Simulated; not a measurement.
## Two states of RbLuBiBrO4

```
Lu Rb Bi O Br
1.0
     3.95629    0.15220    0.04751
     0.15220    3.88837    0.03351
     0.11282    0.07957    8.62209
Lu Rb Bi O Br
1 1 1 4 1
Cartesian
  3.9002 0.1807 0.1018
  2.1072 1.9897 6.3729
  2.2225 2.0563 2.2939
  2.3836 3.9362 7.4041
  4.0215 1.9354 7.3812
  2.2218 3.8062 1.2345
  3.9387 2.1346 1.2295
  0.3076 3.8914 4.4022
```

Level: PBE; 420 eV; 5×5×2 Γ-centred mesh; methfessel-paxton occupations (width 0.0252 eV); the program, fixed geometry.

State A: O4 up, O5 up (collinear spin). State B: no moments (collinear spin).

Q: Which state is lower, and how do they differ?

A: State A is lower by 44.2 meV an atom at zero smearing.

| state | free energy (meV/atom) | largest moment in a small sphere (μB) | net moment (μB/cell) | gap on mesh (eV) | pressure (GPa) | largest force (eV/Å) |
| --- | --- | --- | --- | --- | --- | --- |
| A | 0.0 | 0.76 | 2.00 | 0.08 | 18.1 | 4.20 |
| B | 44.2 | 0.00 | 0.00 | metal | 17.3 | 4.60 |

Origin: a cell with a point defect, so it need not be a known compound. Caveats: the k mesh is coarse if the cell is a metal; atoms or cell far from equilibrium; the gap is not wide against the smearing; the input typed no starting moments.

Time and hardware: of two timed runs behind this (inputs of 8 atoms), the shorter needed 47 s of wall time and the longer 2.6 min, on one thread of Arm Neoverse V1. Launch command: `dft run input.yaml --threads 1 --pin off --max-ram 2560MiB --backend cpu --events-out ev --progress --plain --runs-dir out`. The hosts were shared, so the times are rough. The program was a development build.
